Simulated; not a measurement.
## Structure optimisation: osmium, dhcp

These are results of an electronic-structure code, DFT, revPBE, plane waves (420 eV) with PAW, scalar-relativistic, not measurements. (PAW data from PBE, frozen cores regenerated.)

k-point mesh 13×13×4, Fermi-Dirac smearing 0.1 eV, no spin polarisation. Cell and atoms relax.

Starting structure:

```xyz
4
Lattice="2.7047 0.0000 0.0000 -1.3524 2.3424 0.0000 0.0000 0.0000 8.8337" Properties=species:S:1:pos:R:3 pbc="T T T"
Os    0.0000    0.0000    0.0000
Os    0.0000    0.0000    4.4168
Os    0.0000    1.5616    2.2084
Os    1.3524    0.7808    6.6253
```

**Question.** What cell does the relaxation end in?

**Answer.** P6_3/mmc with a = 2.749 Å, c = 8.826 Å (c/a = 3.210); 14.45 Å³ per atom against 13.99 at the start (3.2 %).

**Question.** How much energy does the relaxation gain?

**Answer.** 22.8 meV per atom.

Timing: the revPBE relaxation behind this (4 atoms in its input) needed 13 s on 2 threads of Intel Xeon 6975P-C (Granite Rapids). The host was shared, so the time is rough. The program was a development build.
